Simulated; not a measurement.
The cell is a 15-atom cell of LaSc5O9 built on the B-type structure (relaxed group Cm); cell and atoms were relaxed with r2SCAN. The symmetry is Cm (No. 8, monoclinic); conventional cell a = 13.734 Å, b = 3.265 Å, c = 8.156 Å, β = 98.1°, 12.07 Å³ an atom. Sc is surrounded by 7 O at 2.01–2.71 Å; Sc is surrounded by 6 O at 2.06–2.24 Å; Sc is surrounded by 6 O at 2.02–2.26 Å; Sc is surrounded by 7 O at 2.08–2.66 Å; Sc is surrounded by 6 O at 2.04–2.44 Å; La is surrounded by 7 O at 2.32–2.59 Å; O is surrounded by 4 Sc at 2.28–2.32 Å and 1 La at 2.45 Å; O is surrounded by 3 Sc at 2.04–2.13 Å and 1 La at 2.36 Å (further sites aren't listed).

```cif
data_structure
_symmetry_space_group_name_H-M 'Cm'
_symmetry_Int_Tables_number 8
_cell_length_a 13.7339
_cell_length_b 3.2649
_cell_length_c 8.1562
_cell_angle_alpha 90.000
_cell_angle_beta 98.060
_cell_angle_gamma 90.000
_cell_volume 362.11
loop_
_atom_site_label
_atom_site_type_symbol
_atom_site_symmetry_multiplicity
_atom_site_Wyckoff_symbol
_atom_site_fract_x
_atom_site_fract_y
_atom_site_fract_z
_atom_site_occupancy
Sc1 Sc 2 a 0.13437 0.50000 0.49298 1
Sc2 Sc 2 a 0.35334 0.00000 0.50922 1
Sc3 Sc 2 a 0.03006 0.00000 0.81874 1
Sc4 Sc 2 a 0.18605 0.50000 0.13036 1
Sc5 Sc 2 a 0.29244 0.00000 0.84702 1
La1 La 2 a 0.45327 0.50000 0.19525 1
O1 O 2 a 0.13033 0.00000 0.28941 1
O2 O 2 a 0.30983 0.50000 0.99871 1
O3 O 2 a 0.30145 0.50000 0.35063 1
O4 O 2 a 0.47970 0.00000 0.39900 1
O5 O 2 a 0.06721 0.50000 0.69634 1
O6 O 2 a 0.49795 0.00000 0.99498 1
O7 O 2 a 0.16718 0.00000 0.97072 1
O8 O 2 a 0.21731 0.00000 0.60836 1
O9 O 2 a 0.37952 0.50000 0.69826 1
```

The questions ask for values computed with a plane-wave code on this geometry. No magnetic order. The prototype was imposed, so other structures may be more stable.

Given (8×8×4 mesh): With r2SCAN the valence top lies at k = (0.276, -1/3, 0.469) and the conduction bottom at Y₂, 3.73 eV higher; the smallest vertical gap, at Y₂, is 3.94 eV.

Q: How does the gap change from r2SCAN to PBE+SOC (8×8×4)?

A: PBE+SOC gives an indirect gap of 3.27 eV, from k = (0.276, -1/3, 0.469) to Y₂; the least direct gap is 3.50 eV at Y₂. The gap differs by -0.46 eV from r2SCAN's.

Q: How does the gap change from r2SCAN to HSE06 (4×4×2)?

A: HSE06 gives an indirect gap of 4.79 eV, from k = (0.276, -1/3, 0.469) to Y₂; the least direct gap is 5.01 eV at Y₂. The gap differs by +1.06 eV from r2SCAN's.

Q: Estimate the gap with PBE0 on 4×4×2.

A: With PBE0 the valence top lies at k = (0.276, -1/3, 0.469) and the conduction bottom at Y₂, 5.55 eV higher; the smallest vertical gap, at Y₂, is 5.77 eV. The gap differs by +1.82 eV from r2SCAN's.

Q: What do these levels agree on?

A: Among these functionals the gap stays indirect.

Only the levels marked +SOC include spin-orbit coupling.

Where an edge lies off the special points, it is a point of the mesh or the k point where a search put PBE's edge or least direct gap, reused for the other functionals, whose own edges may lie a little apart.

Coordinates of k points refer to the reciprocal vectors of the primitive cell of the runs.

The meshes of the hybrids are coarse, so their gaps aren't converged to the digits shown.

PBE's own run along the path (3.29 eV) came before the search for the edges and missed one, so it isn't listed.

Run times: 7 timed runs behind this (inputs of 15 atoms) took 20 s to 2.3 min of wall time each (median 76 s), on one NVIDIA H100 GPU, with 2 threads of AMD EPYC 7R13 (Zen 3). For example: r2SCAN single point, 20 s; PBE band structure, 21 s; r2SCAN relaxation, 76 s; HSE06 single point, 1.8 min; PBE0 single point, 2.1 min; PBE relaxation, 2.3 min. The times give a sense of scale, and aren't a controlled comparison. The hosts were shared with other jobs. The program was a development build.
